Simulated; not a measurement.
Input

```yaml
crystal:
  lattice:
    - [0.0, 3.0516364983, 3.0516364983]
    - [3.0516364983, 0.0, 3.0516364983]
    - [3.0516364983, 3.0516364983, 0.0]
  atoms:
    - { symbol: Au, position: [0.125, 0.125, 0.125] }
    - { symbol: Au, position: [0.875, 0.875, 0.875] }
hamiltonian:
  xc: pbesol
  pseudopotentials:
    kind: paw
    paw:
      Au: "pseudopotentials/Au.paw"
basis:
  ecutwfc: 420
  fft_grid_basis: typed
kpoints:
  mp_grid: { grid: [10, 10, 10], shift: [0, 0, 0] }
magnetization:
  spin_polarized: false
scf:
  occupations: { method: fermi_dirac, width: 0.1 }
  lower_state_search: "off"
output:
  stress: true
```

Terminal output

```
Warning: the record states the generating functional pbe (its physics header spells it `PBE`), which answers neither for hamiltonian.xc's functional nor for the pbesol family's — results may be inconsistent (PPs are generated against a specific XC)
Engine: dft, x86_64-unknown-linux-gnu
Pseudopotentials: kind: paw
Pseudopotential: Au, paw, valence charge 19, recommended cutoff 420 eV (normal) 
Functional definition: PBEsol
  exchange = pbesol_x
  correlation = pbesol_c
Crystal: 2 atoms, lattice volume = 56.837 Å³
Basis set: ecut = 420 eV, 1139 PW (Γ)
Bands: 23, of which v1, the nominal top of the filled ones, is band 19 counted from 1 (18 counted from 0)
Symmetry: 48 space group operations
Space group: Fd-3m (ITA 227), of the structure as read, at distance tolerance 3.8e-5 Å
k-points: 47 of 1000
Non-local potential: Au, projectors of the file, l = 0: 3, l = 1: 2, l = 2: 2, l = 3: 1
PAW form: soft (Blöchl's): semilocal exchange-correlation on the pseudo side does not see the compensation charge
PAW frozen core: Au, regenerated for the run's functional, and the local potential with it (the file was generated under x = pbe(κ = 0.804, μ = 0.2195149727645171), c = pbe(β = 0.06672455060314922))
PAW one-centre angular grid: Au, 590 points (default); XC on 64 Gauss nodes
Initial density: superposition of atomic densities (neutral atoms: chi_scale 0, normalization atom), corrected by the library's trained network
Initial wavefunctions: pseudopotential atomic-orbital guess
Functional: x = pbesol(κ = 0.804, μ = 0.12345679012345678), c = pbesol(β = 0.046)
SCF iter   1: F=—  HF=-26012.310515 eV  |F-HF|=—  |Δ(HF+E_count)|=         —  Δρ=1.68e-3  dr2=1.36e-3  ethr=1.77e-3  ⟨swp⟩=5.9  Hψ=4337  notcnv=0
SCF iter   2: F=—  HF=-26012.312760 eV  |F-HF|=—  |Δ(HF+E_count)|=   2.25e-3  Δρ=8.33e-4  dr2=3.66e-4  ethr=3.57e-6  ⟨swp⟩=2.8  Hψ=2707  notcnv=0
SCF iter   3: F=—  HF=-26012.313018 eV  |F-HF|=—  |Δ(HF+E_count)|=   2.58e-4  Δρ=2.27e-4  dr2=2.42e-5  ethr=9.64e-7  ⟨swp⟩=2.0  Hψ=1597  notcnv=0
SCF iter   4: F=—  HF=-26012.313025 eV  |F-HF|=—  |Δ(HF+E_count)|=   7.18e-6  Δρ=8.49e-5  dr2=3.73e-6  ethr=6.38e-8  ⟨swp⟩=2.0  Hψ=1796  notcnv=0
SCF iter   5: F=—  HF=-26012.313026 eV  |F-HF|=—  |Δ(HF+E_count)|=   7.06e-7  Δρ=1.82e-5  dr2=1.45e-7  ethr=9.81e-9  ⟨swp⟩=2.0  Hψ=1592  notcnv=0
SCF iter   6: F=-26012.313026 eV  HF=-26012.313026 eV  |F-HF|=2.38e-8  |Δ(HF+E_count)|=   1.77e-7  Δρ=9.81e-6  dr2=4.86e-8  ethr=2.63e-10  ⟨swp⟩=4.0  Hψ=3563  notcnv=0
SCF 1 converged in 6 iterations: F = -26012.313026 eV  dr2 = 4.86e-8
SCF converged after 6 iterations
Free energy (F): -26012.313026 eV
Harris-Foulkes:  -26012.313026 eV  (|F-HF|=2.38e-8)
Internal energy: -26012.288909 eV  (E = F + TS)
E sigma→0 (E₀):  -26012.300968 eV
Entropy (-TS):   -0.024117 eV (-12.059 meV/atom)
Fermi energy:    9.545210 eV
--- Per-component energies (eV) ---
  E_band       = -792.270873
  E_kinetic    = 1208.764060
  E_local      = -5531.375551  (includes V_loc(G=0)·N_el)
  E_nonlocal   = 155.754780
  E_hartree    = 2324.545342
  E_xc         = -450.028272
  E_vxc        = -544.912589  (∫ρ·V_xc dr)
  E_paw        = -19132.534134  (= ΣΔE_a)
  E_vpaw       = -729.611907  (= ΣTr[D̂ρ^β])
  E_aug_tail   = 0.002778  (compensation charges beyond the density's cutoff)
  E_ewald      = -4588.036870
  E_core_change = 0.618958  (= ΣΔE_core)
  E_smearing   = -0.024117  (= −TS)
  E_closure    = 0.000000  (closes the sum)
  Σ components = -26012.313026   (vs F -26012.313026, Δ=0.00e0)
--- Stress (GPa, compression-positive) ---
       -2.408412       0.000000      -0.000000
        0.000000      -2.408412      -0.000000
        0.000000      -0.000000      -2.408412
  P = ⅓ Tr σ = -2.4084 GPa (-24.084 kbar)
```

Launched by

```sh
dft run input.yaml --threads 2 --pin off --max-ram 5120MiB --backend cpu --events-out ev --progress --plain --runs-dir out
```

On 2 threads of Intel(R) Xeon(R) Platinum 8488C (Sapphire Rapids) (shared host) this took about 0.89 s of wall time and 1.6 s of CPU time.
